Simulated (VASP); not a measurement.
**BeSe in VASP: one cell, several levels of theory**

Aim: gap, levels, forces and stress of BeSe (zincblende) at fixed geometry. Runs: HSE06, PBE0.

The runs shown are made with VASP 6.6.1. PAW datasets, plane waves. The values are computed, spin-unpolarised, and not measurements.

## (1) Starting point

The cell comes from an earlier relaxation with r2SCAN in another program.

The symmetry is F-43m (No. 216, cubic); conventional cell a = 5.162 Å, 17.19 Å³ an atom. Be has 4 Se at 2.24 Å; Se has 4 Be at 2.24 Å.

Coordinates:

```xyz
2
Lattice="0.0000 2.5810 2.5810 2.5810 0.0000 2.5810 2.5810 2.5810 0.0000" Properties=species:S:1:pos:R:3 pbc="T T T"
Be    0.0000    0.0000    0.0000
Se    1.2905    1.2905    1.2905
```

## (2) HSE06

A PBE run in the same folder leaves the orbitals that the hybrid reads.

File INCAR (PBE start):

```
ENCUT = 520.000000
SIGMA = 0.010000
EDIFF = 1.00e-05
GGA = PE
PREC = Accurate
ISMEAR = 0
NBANDS = 11
NELM = 120
LASPH = .TRUE.
LCHARG = .FALSE.
LWAVE = .TRUE.
LREAL = .FALSE.
```

File INCAR:

```
AEXX = 0.250000
ENCUT = 520.000000
HFSCREEN = 0.207900
SIGMA = 0.010000
EDIFF = 1.00e-07
ALGO = Normal
GGA = PE
PREC = Accurate
PRECFOCK = Fast
IBRION = -1
ISIF = 2
ISMEAR = 0
ISTART = 1
NBANDS = 11
NELM = 120
NSW = 0
LASPH = .TRUE.
LCHARG = .FALSE.
LHFCALC = .TRUE.
LWAVE = .FALSE.
LREAL = .FALSE.
```

File KPOINTS:

```
KPOINTS created by Atomic Simulation Environment
0
Gamma
6 6 6
0 0 0
```

File KPOINTS_OPT:

```
special points
6
Reciprocal
0.0000000000 0.0000000000 0.0000000000 1
0.5000000000 0.0000000000 0.5000000000 1
0.5000000000 0.2500000000 0.7500000000 1
0.3750000000 0.3750000000 0.7500000000 1
0.5000000000 0.5000000000 0.5000000000 1
0.6250000000 0.2500000000 0.6250000000 1
```

File POSCAR:

```
Be Se
 1.0000000000000000
    -0.0000000000000000    2.5810353740689878    2.5810353740689878
     2.5810353740689878    0.0000000000000000    2.5810353740689878
     2.5810353740689878    2.5810353740689878    0.0000000000000000
 Be  Se
   1   1
Cartesian
  0.0000000000000000  0.0000000000000000  0.0000000000000000
  1.2905176870344939  1.2905176870344939  1.2905176870344939
```

Potentials: the recommended PBE PAW datasets, 8 valence electrons in the neutral cell.

Run with:

```bash
mpirun -np 1 vasp_std
```

The files below are those of the last stage.

Standard output, without the iteration lines:

```text
POSCAR found type information on POSCAR BeSe
 POSCAR found :  2 types and       2 ions
 LDA part: xc-table for (Slater+PW92), standard interpolation
 found WAVECAR, reading the header
 POSCAR, INCAR and KPOINTS ok, starting setup
 FFT: planning ... GRIDC
 FFT: planning ... GRID_SOFT
 FFT: planning ... GRID
 reading WAVECAR
 the WAVECAR file was read successfully
 initial charge from wavefunction
 entering main loop
 Start KPOINTS_OPT (optional k-point list driver)
k-point batch [1-6\6]
```

OSZICAR:

```text
N       E                     dE             d eps       ncg     rms          rms(c)
DAV:   1    -0.101217319689E+02   -0.10122E+02   -0.30876E-01   401   0.401E+00    0.171E+00
DAV:   2    -0.101229005093E+02   -0.11685E-02   -0.34502E-03   406   0.414E-01    0.114E+00
DAV:   3    -0.101222077003E+02    0.69281E-03   -0.42416E-04   403   0.112E-01    0.659E-01
DAV:   4    -0.101220077240E+02    0.19998E-03   -0.16971E-04   413   0.707E-02    0.373E-01
DAV:   5    -0.101219470456E+02    0.60678E-04   -0.36656E-05   439   0.359E-02    0.208E-01
DAV:   6    -0.101219271142E+02    0.19931E-04   -0.84055E-06   427   0.191E-02    0.114E-01
DAV:   7    -0.101219207099E+02    0.64042E-05   -0.26988E-06   417   0.109E-02    0.619E-02
DAV:   8    -0.101219189886E+02    0.17213E-05   -0.87685E-07   447   0.631E-03    0.332E-02
DAV:   9    -0.101219185217E+02    0.46685E-06   -0.30249E-07   425   0.381E-03    0.176E-02
DAV:  10    -0.101219185096E+02    0.12146E-07   -0.10671E-07   295   0.235E-03
   1 F= -.10121919E+02 E0= -.10121919E+02  d E =-.996494E-71
       N       E                     dE             ncg
DAV:   1     0.298008588136E+03   -0.15463E+04      132
DAV:   2     0.106802161677E+03   -0.19121E+03      188
DAV:   3     0.942306227258E+02   -0.12572E+02      170
DAV:   4     0.941207757166E+02   -0.10985E+00      170
DAV:   5     0.941201892754E+02   -0.58644E-03      173
DAV:   6     0.941201875367E+02   -0.17387E-05      170
DAV:   7     0.941201875271E+02   -0.96570E-08      170
```

The lines after F= are the extra pass for the points of KPOINTS_OPT, at fixed density; their E is not a total energy.

OUTCAR, selected sections:

```text
k-points           NKPTS =     16   k-points in BZ     NKDIM =    216   number of bands    NBANDS=     11

   NELECT =       8.0000    total number of electrons

   dimension x,y,z NGX =    28 NGY =   28 NGZ =   28
   dimension x,y,z NGXF=    56 NGYF=   56 NGZF=   56

  energy-cutoff  :      520.00
  volume of cell :       34.39
      direct lattice vectors                 reciprocal lattice vectors
     0.000000000  2.581035374  2.581035374    -0.193720708  0.193720708  0.193720708
     2.581035374  0.000000000  2.581035374     0.193720708 -0.193720708  0.193720708
     2.581035374  2.581035374  0.000000000     0.193720708  0.193720708 -0.193720708

 k-points in reciprocal lattice and weights: KPOINTS created by Atomic Simulation Env
   0.00000000  0.00000000  0.00000000       0.005
   0.16666667  0.00000000  0.00000000       0.037
   0.33333333  0.00000000  0.00000000       0.037
   0.50000000  0.00000000  0.00000000       0.019
   0.16666667  0.16666667  0.00000000       0.028
   0.33333333  0.16666667  0.00000000       0.111
   0.50000000  0.16666667  0.00000000       0.111
  -0.33333333  0.16666667  0.00000000       0.111
[... 8 more k-points ...]

 E-fermi :   2.7870

 k-point     1 :       0.0000    0.0000    0.0000
  band No.  band energies     occupation
      1     -12.3651      2.00000
      2       2.6629      2.00000
      3       2.6629      2.00000
      4       2.6629      2.00000
      5       8.0359      0.00000
      6       8.7448      0.00000
      7       8.7448      0.00000
      8       8.7448      0.00000
      9      15.9150      0.00000
     10      16.4063      0.00000
     11      16.4063      0.00000

 k-point     2 :       0.1667    0.0000    0.0000
  band No.  band energies     occupation
      1     -12.0702      2.00000
      2       0.5416      2.00000
      3       2.3061      2.00000
      4       2.3061      2.00000
      5       8.2341      0.00000
      6       9.3249      0.00000
      7       9.3249      0.00000
      8      10.6450      0.00000
      9      15.1558      0.00000
     10      15.1558      0.00000
     11      16.1115      0.00000

 k-point     3 :       0.3333    0.0000    0.0000
  band No.  band energies     occupation
      1     -11.3503      2.00000
      2      -2.2794      2.00000
      3       1.7489      2.00000
      4       1.7489      2.00000
      5       8.0584      0.00000
      6       9.7883      0.00000
      7       9.7883      0.00000
      8      13.3284      0.00000
      9      15.8476      0.00000
     10      15.8476      0.00000
     11      16.0088      0.00000

 k-point     4 :       0.5000    0.0000    0.0000
  band No.  band energies     occupation
      1     -10.8828      2.00000
      2      -3.5159      2.00000
      3       1.5198      2.00000
      4       1.5198      2.00000
      5       7.9725      0.00000
      6       9.7133      0.00000
      7       9.7133      0.00000
      8      13.8394      0.00000
      9      17.5072      0.00000
     10      18.3306      0.00000
     11      18.3306      0.00000

 k-point     5 :       0.1667    0.1667    0.0000
  band No.  band energies     occupation
      1     -11.9718      2.00000
      2       0.8484      2.00000
      3       1.6628      2.00000
      4       1.6628      2.00000
      5       7.9357      0.00000
      6       9.8448      0.00000
      7      10.3881      0.00000
      8      10.3881      0.00000
      9      13.3550      0.00000
     10      17.0103      0.00000
     11      17.2094      0.00000

 k-point     6 :       0.3333    0.1667    0.0000
  band No.  band energies     occupation
      1     -11.3846      2.00000
      2      -1.4044      2.00000
      3       1.0518      2.00000
      4       1.0630      2.00000
      5       8.0816      0.00000
      6      10.2188      0.00000
      7      10.8835      0.00000
      8      11.3199      0.00000
      9      15.2126      0.00000
     10      17.4352      0.00000
     11      17.5790      0.00000

 k-point     7 :       0.5000    0.1667    0.0000
  band No.  band energies     occupation
      1     -10.7753      2.00000
      2      -3.0665      2.00000
      3       0.2987      2.00000
      4       0.9868      2.00000
      5       8.2920      0.00000
      6      10.2882      0.00000
      7      11.0284      0.00000
      8      12.8468      0.00000
      9      16.1128      0.00000
     10      18.3659      0.00000
     11      18.7344      0.00000

 k-point     8 :      -0.3333    0.1667    0.0000
  band No.  band energies     occupation
      1     -10.9358      2.00000
      2      -2.6745      2.00000
      3       0.0224      2.00000
      4       1.4628      2.00000
      5       8.7496      0.00000
      6      10.2607      0.00000
      7      10.5350      0.00000
      8      13.2782      0.00000
      9      15.0597      0.00000
     10      16.1584      0.00000
     11      18.9328      0.00000

 k-point     9 :      -0.1667    0.1667    0.0000
  band No.  band energies     occupation
      1     -11.6260      2.00000
      2      -0.8056      2.00000
      3       0.7071      2.00000
      4       2.1624      2.00000
      5       9.0118      0.00000
      6       9.7118      0.00000
      7      10.0454      0.00000
      8      11.4562      0.00000
      9      13.8590      0.00000
     10      16.0895      0.00000
     11      17.7200      0.00000

 k-point    10 :       0.3333    0.3333    0.0000
  band No.  band energies     occupation
      1     -11.0071      2.00000
      2      -1.6759      2.00000
      3       0.3340      2.00000
      4       0.3340      2.00000
      5       6.8120      0.00000
      6       8.5368      0.00000
      7      13.5220      0.00000
      8      13.5220      0.00000
      9      15.7506      0.00000
     10      18.7688      0.00000
     11      19.1859      0.00000

 k-point    11 :       0.5000    0.3333    0.0000
  band No.  band energies     occupation
      1     -10.5226      2.00000
      2      -2.5036      2.00000
      3      -0.7522      2.00000
      4       0.1633      2.00000
      5       7.0668      0.00000
      6       9.1801      0.00000
      7      13.7407      0.00000
      8      13.9399      0.00000
      9      17.1838      0.00000
     10      18.8614      0.00000
     11      18.9924      0.00000

 k-point    12 :      -0.3333    0.3333    0.0000
  band No.  band energies     occupation
      1     -10.4861      2.00000
      2      -2.3434      2.00000
      3      -1.7040      2.00000
      4       0.6394      2.00000
      5       7.7918      0.00000
      6      12.3010      0.00000
      7      12.6979      0.00000
      8      13.2999      0.00000
      9      13.7846      0.00000
     10      15.7712      0.00000
     11      20.5325      0.00000

 k-point    13 :       0.5000    0.5000    0.0000
  band No.  band energies     occupation
      1     -10.3722      2.00000
      2      -2.8658      2.00000
      3      -0.1747      2.00000
      4      -0.1747      2.00000
      5       6.1611      0.00000
      6       7.7861      0.00000
      7      15.8642      0.00000
      8      15.8642      0.00000
      9      18.6939      0.00000
     10      18.9524      0.00000
     11      20.3316      0.00000

 k-point    14 :       0.5000    0.3333    0.1667
  band No.  band energies     occupation
      1     -10.8231      2.00000
      2      -2.1474      2.00000
      3      -0.5678      2.00000
      4       0.6092      2.00000
      5       8.7699      0.00000
      6      10.1372      0.00000
      7      10.5778      0.00000
      8      13.4190      0.00000
      9      15.9611      0.00000
     10      17.0317      0.00000
     11      19.6472      0.00000

 k-point    15 :      -0.3333    0.3333    0.1667
  band No.  band energies     occupation
      1     -10.4859      2.00000
      2      -2.5986      2.00000
      3      -1.0807      2.00000
      4       0.1263      2.00000
      5       9.3438      0.00000
      6       9.8481      0.00000
      7      12.5984      0.00000
      8      12.9953      0.00000
      9      14.3874      0.00000
     10      18.7395      0.00000
     11      19.1131      0.00000

 k-point    16 :      -0.3333    0.5000    0.1667
  band No.  band energies     occupation
      1     -10.3434      2.00000
      2      -2.4371      2.00000
      3      -0.9956      2.00000
      4      -0.6751      2.00000
      5       8.2184      0.00000
      6       9.6204      0.00000
      7      12.8423      0.00000
      8      13.5742      0.00000
      9      17.5257      0.00000
     10      17.7583      0.00000
     11      20.1141      0.00000

  Total       -0.1692490     -0.1692490     -0.1692490      0.0000000      0.0000000     -0.0000000
  in kB       -7.8854212     -7.8854212     -7.8854212      0.0000000      0.0000000     -0.0000000
  external PRESSURE =      -7.8854212 kB  Pullay stress =       0.0000000 kB

 POSITION                                       TOTAL-FORCE (eV/Angst)
 -----------------------------------------------------------------------------------
      0.00000      0.00000      0.00000         0.000000      0.000000      0.000000
      1.29052      1.29052      1.29052        -0.000000     -0.000000     -0.000000
 -----------------------------------------------------------------------------------
    total drift:                               -0.000000     -0.000000      0.000000

  FREE ENERGIE OF THE ION-ELECTRON SYSTEM (eV)
  ---------------------------------------------------
  free  energy   TOTEN  =       -10.1219185096 eV

  energy  without entropy=      -10.1219185096  energy(sigma->0) =      -10.12191851
```

It took 6.5 min on 1 MPI rank of Intel Xeon Platinum 8488C, shared host; peak memory 0.29 GiB. That is the last stage alone.

The levels at the points of KPOINTS_OPT are read from vasprun.xml.

Levels at the named points, in eV from the top of band v (v: the last filled band by count, c: the next):

| point | v−1 | v | c | c+1 |
| --- | --- | --- | --- | --- |
| Γ | 0.00 | 0.00 | 5.37 | 6.08 |
| X | -2.84 | -2.84 | 3.50 | 5.12 |
| W | -4.06 | -3.48 | 7.10 | 8.35 |
| K | -4.28 | -2.36 | 4.67 | 7.89 |
| L | -1.14 | -1.14 | 5.31 | 7.05 |
| U | -4.28 | -2.36 | 4.67 | 7.89 |

The HSE06 gap is 3.50 eV and indirect (Γ to (0.50, 0.50, 0.00)), with 5.37 eV as the least direct one. The pressure is -0.79 GPa; the forces vanish within 0.01 eV/Å.

(Continued in part 2 of 2.)
